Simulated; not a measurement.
Structures of YBe$_{4}$P: which is lowest?

Plane-wave DFT with scalar-relativistic PAW potentials, cutoff 420 eV, Γ-centred meshes chosen by cell and gap, Gaussian smearing with energies taken to zero width. Every cell was relaxed (cell and atoms) in a run of its own, within the symmetry of its start. Functional: PBE.

Relaxed structures (starts from databases or built by putting these elements on another compound's sites):
A. I4_1/amd, 12 atoms in the computed cell, a = 9.809 Å, c = 5.100 Å; sites (symmetry × multiplicity) Y -4m2 × 4, Be .m. × 16, P -4m2 × 4; start: built
B. F-43m, 6 atoms in the computed cell, a = 6.784 Å; sites (symmetry × multiplicity) Y -43m × 4, Be .3m × 16, P -43m × 4; start: built

**Question.** Rank them by energy. Could pressure change the order?

**Answer.**
| structure | group | E − E(lowest) (meV/atom) | V (Å³/atom) | gap on mesh (eV) |
| --- | --- | --- | --- | --- |
| B | F-43m | 0.0 | 13.01 | 0.00 |
| A | I4_1/amd | 389 | 20.45 | 0.00 |

B is lowest, 389 meV/atom under A. The lowest is also the densest of these, so pressure wouldn't bring one of the others in at first order. Other structures may lie lower than all of these, and vibrations aren't counted.

Run times: of two timed runs behind this (PBE cell relaxation; inputs of 6 to 12 atoms), the shorter needed 42 s of wall time and the longer 4.5 min, on one thread of virtual AMD Turin (Zen 5). The hosts were shared, so the times are rough. The program was a development build.
